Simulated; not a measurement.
Input

```yaml
crystal:
  lattice:
    - [-3.0577748895, 3.0597549317, 1.6335789288]
    - [3.0597549317, -3.0577748895, 1.6335789288]
    - [3.0936959893, 3.0936959893, -1.6299524778]
  atoms:
    - { symbol: Sb, position: [0.9999743445, 2.56555e-05, 0.0] }
    - { symbol: Sb, position: [0.7500256555, 0.2499743445, 0.5] }
hamiltonian:
  xc: lda
  pseudopotentials:
    kind: paw
    paw:
      Sb: "pseudopotentials/Sb.paw"
basis:
  ecutwfc: 420
  fft_grid_basis: typed
kpoints:
  mp_grid: { grid: [13, 13, 9], shift: [0, 0, 0] }
magnetization:
  spin_polarized: false
scf:
  occupations: { method: fermi_dirac, width: 0.1 }
  lower_state_search: "off"
output:
  stress: true
```

Output

```
Warning: the record states the generating functional pbe (its physics header spells it `PBE`), which answers neither for hamiltonian.xc's functional nor for the lda family's — results may be inconsistent (PPs are generated against a specific XC)
Engine: dft, aarch64-unknown-linux-gnu
Pseudopotentials: kind: paw
Pseudopotential: Sb, paw, valence charge 15, recommended cutoff 420 eV (normal) 
Functional definition: SPW92
  exchange = slater_x
  correlation = pw_c
Crystal: 2 atoms, lattice volume = 61.853 Å³
Basis set: ecut = 420 eV, 1229 PW (Γ)
Bands: 19, of which v1, the nominal top of the filled ones, is band 15 counted from 1 (14 counted from 0)
Symmetry: 4 space group operations
Space group: C2/c (ITA 15), of the structure as read, at distance tolerance 4.0e-5 Å
k-points: 413 of 1521
Non-local potential: Sb, projectors of the file, l = 0: 2, l = 1: 2, l = 2: 2, l = 3: 2
PAW form: soft (Blöchl's): semilocal exchange-correlation on the pseudo side does not see the compensation charge
PAW frozen core: Sb, regenerated for the run's functional, and the local potential with it (the file was generated under x = pbe(κ = 0.804, μ = 0.2195149727645171), c = pbe(β = 0.06672455060314922))
PAW one-centre angular grid: Sb, 590 points (default); XC on 64 Gauss nodes
Initial density: superposition of atomic densities (neutral atoms: chi_scale 0, normalization atom), corrected by the library's trained network
Initial wavefunctions: pseudopotential atomic-orbital guess
Functional: x = slater, c = lda
SCF iter   1: F=—  HF=-12671.322869 eV  |F-HF|=—  |Δ(HF+E_count)|=         —  Δρ=6.44e-3  dr2=1.09e-2  ethr=1.77e-3  ⟨swp⟩=5.9  Hψ=39182  notcnv=0
SCF iter   2: F=—  HF=-12671.317698 eV  |F-HF|=—  |Δ(HF+E_count)|=   5.17e-3  Δρ=3.49e-3  dr2=3.54e-3  ethr=3.62e-5  ⟨swp⟩=1.7  Hψ=11643  notcnv=0
SCF iter   3: F=—  HF=-12671.316388 eV  |F-HF|=—  |Δ(HF+E_count)|=   1.31e-3  Δρ=4.37e-4  dr2=1.85e-4  ethr=1.18e-5  ⟨swp⟩=2.6  Hψ=14124  notcnv=0
SCF iter   4: F=—  HF=-12671.316329 eV  |F-HF|=—  |Δ(HF+E_count)|=   5.82e-5  Δρ=2.49e-4  dr2=1.77e-5  ethr=6.17e-7  ⟨swp⟩=2.0  Hψ=14084  notcnv=0
SCF iter   5: F=—  HF=-12671.316316 eV  |F-HF|=—  |Δ(HF+E_count)|=   1.37e-5  Δρ=6.63e-5  dr2=3.18e-6  ethr=5.89e-8  ⟨swp⟩=2.0  Hψ=14097  notcnv=0
SCF iter   6: F=—  HF=-12671.316314 eV  |F-HF|=—  |Δ(HF+E_count)|=   1.29e-6  Δρ=2.52e-5  dr2=4.73e-7  ethr=1.06e-8  ⟨swp⟩=2.1  Hψ=14210  notcnv=0
SCF iter   7: F=-12671.316314 eV  HF=-12671.316314 eV  |F-HF|=6.16e-9  |Δ(HF+E_count)|=   2.08e-7  Δρ=3.52e-6  dr2=9.73e-9  ethr=3.33e-10  ⟨swp⟩=5.0  Hψ=30351  notcnv=0
SCF 1 converged in 7 iterations: F = -12671.316314 eV  dr2 = 9.73e-9
SCF converged after 7 iterations
Free energy (F): -12671.316314 eV
Harris-Foulkes:  -12671.316314 eV  (|F-HF|=6.16e-9)
Internal energy: -12671.276683 eV  (E = F + TS)
E sigma→0 (E₀):  -12671.296499 eV
Entropy (-TS):   -0.039631 eV (-19.816 meV/atom)
Fermi energy:    9.164686 eV
--- Per-component energies (eV) ---
  E_band       = -354.894745
  E_kinetic    = 413.974305
  E_local      = -3163.668165  (includes V_loc(G=0)·N_el)
  E_nonlocal   = 731.171756
  E_hartree    = 1422.339646
  E_xc         = -274.832717
  E_vxc        = -193.424756  (∫ρ·V_xc dr)
  E_paw        = -8851.496652  (= ΣΔE_a)
  E_vpaw       = -987.621075  (= ΣTr[D̂ρ^β])
  E_aug_tail   = -0.000004  (compensation charges beyond the density's cutoff)
  E_ewald      = -2949.882499
  E_core_change = 1.117647  (= ΣΔE_core)
  E_smearing   = -0.039631  (= −TS)
  E_closure    = 0.000000  (closes the sum)
  Σ components = -12671.316314   (vs F -12671.316314, Δ=0.00e0)
--- Stress (GPa, compression-positive) ---
       -5.539970      -0.108849       0.013559
       -0.108849      -5.539970       0.013559
        0.013559       0.013559      -6.189232
  P = ⅓ Tr σ = -5.7564 GPa (-57.564 kbar)
```

Timing: the run behind this (2 atoms in its input) took 12 s of wall time on 2 threads of Arm Neoverse V1. The host was shared with other jobs. The program was a development build.
